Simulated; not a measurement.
**Cl started in the widest void in rocksalt RbCl, 65 atoms, charge +1**

All numbers come from an electronic-structure code (PAW, plane waves, no spin–orbit coupling) at the single k point (¼, ¼, ¼) without its symmetry partners. The atoms were relaxed with PBEsol in a fixed cell; other functionals are single points on those atoms unless said otherwise. The valence top and gap of the host come from the perfect supercell at Γ, which can miss a band edge that doesn't fold there, PBEsol gap 4.89 eV, HSE06 gap 6.35 eV. The charge correction uses an assumed dielectric constant of 4.9.

Cell: a = 13.093 Å, b = 13.093 Å, c = 13.093 Å, α = 90.00°, β = 90.00°, γ = 90.00°.

Nearest atoms after relaxation, from the placed atom (for vacancies from the middle of the vacant sites): Cl at 2.27 Å, Cl at 2.27 Å, Rb at 3.01 Å, Rb at 3.01 Å.

Chemical potentials μ are those of reference phases of the elements at zero temperature by the same functional (the usual solids, diamond for C, grey Sn, and the molecules H2, N2, O2, F2, Cl2, Br2 and S8).

| functional | E(defect) − E(host) − Σ nμ + q·E_VBM (eV) | monopole (eV) | alignment (eV) | formation energy at E_F = VBM (eV) | moment (μB) | wall time, shared host |
| --- | --- | --- | --- | --- | --- | --- |
| PBEsol | -0.53 | 0.32 | 0.07 | -0.14 | 0 (no spin) | 32 s on NVIDIA GB300 (relaxation) |
| HSE06 | -0.72 | 0.32 | 0.07 | -0.33 | 0 (no spin) | 40 s on NVIDIA GB300 |

(1) How does the monopole term follow by hand for this cubic cell?

HSE06 one-electron levels near the gap (the ten most localised at most), from the host's valence top, not corrected for the charge's images:

| level (eV) | spin | filling | atoms sharing it | element of the atom with most weight |
| --- | --- | --- | --- | --- |
| -0.04 | both | 2.00 | 14.0 | Cl |
| -0.04 | both | 2.00 | 18.0 | Cl |
| -0.03 | both | 2.00 | 13.6 | Cl |
| -0.02 | both | 2.00 | 11.2 | Cl |
| -0.01 | both | 2.00 | 14.7 | Cl |
| 0.00 | both | 2.00 | 16.2 | Cl |
| 0.00 | both | 2.00 | 19.9 | spread |
| 0.01 | both | 2.00 | 19.8 | spread |
| 0.04 | both | 2.00 | 17.7 | Cl |
| 3.42 | both | 0.00 | 3.2 | Cl |

All elements are taken at their own reference at once; growth conditions shift these energies, within the limits that competing phases set.

One k point and a cell of this size can leave errors of several tenths of an eV in such numbers.

## Answers

(1) q²·α·e²/(4πε₀)/(2εL) with the Madelung constant α = 2.837 and e²/4πε₀ = 14.40 eV·Å: 1 × 2.837 × 14.40 / (2 × 4.9 × 13.093) = 0.32 eV.
